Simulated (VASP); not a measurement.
The system is GePt.

```
Ge Pt
1.0
     3.64383    0.00000    0.00000
    -1.82192    3.15565    0.00000
     0.00000    0.00000    4.98241
Ge Pt
2 2
Cartesian
  0.0000 2.1038 1.2456
  1.8219 1.0519 3.7368
  0.0000 0.0000 0.0000
  0.0000 0.0000 2.4912
```

The cell was built by a generator and needn't be a form met in nature.

| Quantity | Value |
| --- | --- |
| Program | VASP 6.6.1 |
| Task | relaxation of cell and atoms |
| Functional | PBE |
| Potentials or basis | VASP PAW PBE potentials, release 64 (Ge_d, Pt) |
| Cutoff | 520 eV |
| k mesh | 7 × 7 × 4 |
| Occupations | gaussian, width 0.15 eV |
| Spin | no spin polarisation |

At the start: pressure 54.8 GPa; volume 14.32 Å³/atom.

Where does the relaxation end?

Over 7 steps the energy falls by 466.5 meV/atom and the volume is 17.53 Å³/atom (+22.4 %); space group P6_3/mmc (No. 194, to 0.05 Å).

The path:
| step | energy change (eV) | largest force (eV/Å) | pressure (GPa) | volume (Å³) |
| --- | --- | --- | --- | --- |
| 1 | 0.0000 | 0.0000 | 54.81 | 57.29 |
| 2 | 1.8906 | 0.0000 | -18.98 | 108.05 |
| 3 | -1.8312 | 0.0000 | -4.07 | 72.75 |
| 4 | -1.8606 | 0.0000 | -1.52 | 71.33 |
| 5 | -1.8664 | 0.0000 | -1.14 | 70.53 |
| 6 | -1.4796 | 0.0000 | 20.89 | 63.68 |
| 7 | -1.8660 | 0.0000 | 0.43 | 70.12 |

Final structure:
```
CELL_PARAMETERS angstrom
3.86327 0.00000 0.00000
-1.93164 3.34569 0.00000
0.00000 0.00000 5.42529
ATOMIC_POSITIONS crystal
Ge 0.33333 0.66667 0.25000
Ge 0.66667 0.33333 0.75000
Pt 0.00000 0.00000 0.00000
Pt 0.00000 0.00000 0.50000
```

Caveat: the volume moved by over 15 % at a fixed basis, so the end points are rough.

The PBE cell relaxation behind this (4 atoms in its input) took 80 s of wall time on 2 MPI ranks of Intel Xeon Platinum 8488C (Sapphire Rapids). Command: `mpirun -np 2 vasp_std > vasp.out`. The host was shared with other jobs, which can slow a run.
